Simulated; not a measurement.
All numbers below come from an electronic-structure code, DFT PBE, scalar-relativistic, plane waves, PAW. All cells share a 420 eV cutoff and Γ-centred k meshes spaced at most about 0.3 Å⁻¹ (about 0.25 or finer for metals, 2π included). No spin polarisation.

All energies are static (0 K, no zero-point motion).

Compare these two cells of Ge4Bi2O, each relaxed at this level.

A.

```
Ge Bi O
1.0
     4.26031    0.00000    0.00000
    -2.13016    3.68954    0.00000
     0.00000    0.00000   12.69370
Ge Bi O
4 2 1
Direct
  0.00000 0.00000 0.38110
  0.00000 0.00000 0.66282
  0.66667 0.33333 0.12898
  0.66667 0.33333 0.32521
  0.66667 0.33333 0.76328
  0.33333 0.66667 0.02593
  0.00000 0.00000 0.52267
```

B.

```
Ge Bi O
1.0
     2.56029   -3.69681    0.00000
     2.56029    3.69681    0.00000
    -1.59534    0.00000    8.19623
Ge Bi O
4 2 1
Direct
  0.14167 0.75744 0.75847
  0.24256 0.85833 0.24153
  0.85833 0.24256 0.24153
  0.75744 0.14167 0.75847
  0.50000 0.50000 0.00000
  0.50000 0.50000 0.50000
  0.00000 0.00000 0.00000
```

Question: Which form is favoured at zero pressure, and by what margin per atom?

Answer: A is lower, by 265 meV/atom. A has space group P3m1 (No. 156), 28.5 Å³/atom and no gap on its mesh; B has space group C2/m (No. 12), 22.2 Å³/atom and no gap. The shortest distance is 1.78 Å (Ge–O) in A and 2.44 Å (Ge–O) in B. A holds Ge–Ge nets (shortest 2.49 Å); in B the shortest Ge–Ge distance is 2.70 Å, near bonding range too. In A, Ge on its first site has 1 O at 1.80 Å and 3 Ge at 2.56 Å; Bi on its first site is surrounded by 3 Ge at 2.77 Å; around O lie 2 Ge at 1.78–1.80 Å; 4 more sites not described. In B, Ge has 1 O at 2.44 Å, 3 Ge at 2.70–2.84 Å and 3 Bi at 3.02–3.18 Å; Bi on its first site is surrounded by 2 O at 2.56 Å; O is surrounded by 4 Ge at 2.44 Å and 2 Bi at 2.56 Å; 1 more site not described. Both come from invented guesses.

Weakly bound directions are ill-defined at this level, which has no dispersion term (P3m1), and this can change margins and order among such cells. These runs have no spin–orbit coupling, which can matter for Bi. Cells relaxed within their symmetry can be saddle points.
